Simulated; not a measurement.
Computed with DFT PBE, scalar-relativistic, plane waves, PAW. Settings: cutoff 420 eV, Γ-centred meshes spaced at most about 0.3 Å⁻¹ (2π included), Gaussian smearing. No spin polarisation.

These are static total energies at zero pressure.

Compare these two cells of ScAl2N3, each relaxed at this level.

A. Space group I4/mmm (No. 139), tetragonal, a = 3.031 Å, c = 12.561 Å. Sc is surrounded by 6 N at 2.14–2.18 Å, 8 Al at 3.03 Å and 4 Sc at 3.03 Å; Al has 1 N at 1.96 Å, 5 N at 2.14 Å, 8 Al at 2.94–3.03 Å and 4 Sc at 3.03 Å; around N on a site of symmetry 4/mmm lie 2 Al at 2.14 Å and 4 Sc at 2.14 Å; N on a site of symmetry 4mm has 1 Al at 1.96 Å, 4 Al at 2.14 Å and 1 Sc at 2.18 Å.

B. Space group Immm (No. 71), orthorhombic, a = 2.973 Å, b = 4.325 Å, c = 8.919 Å. Around Sc lie 6 N at 2.16–2.18 Å, 10 Al at 2.96–3.02 Å and 2 Sc at 2.97 Å; around Al lie 6 N at 2.01–2.16 Å, 5 Sc at 2.96–3.02 Å and 7 Al at 2.97–3.00 Å; around N on a site of symmetry mm2 lie 2 Al at 2.01 Å, 2 Al at 2.16 Å and 2 Sc at 2.18 Å; N on a site of symmetry mmm is surrounded by 4 Al at 2.11 Å and 2 Sc at 2.16 Å.

Problem. Which is lower in energy, and by how much?

Solution. B is lower, by 17 meV/atom. A has Sc and Al ordered on rock salt sites, space group I4/mmm (No. 139), 9.6 Å³/atom and a gap of 0.73 eV on its mesh; B has Sc and Al ordered on rock salt sites, space group Immm (No. 71), 9.6 Å³/atom and a gap of 1.39 eV. Both come from invented guesses. The lowest form computed isn't among them: it has Sc and Al ordered on wurtzite sites, space group Cmc2_1 (No. 36), 11.7 Å³/atom and lies 112 meV/atom below the best shown.

Kohn–Sham gaps at this level usually fall short of measured ones. Cells relaxed within their symmetry can be saddle points. Some structure types and database cells were kept out of the candidates from the start, so a known form may be missing.
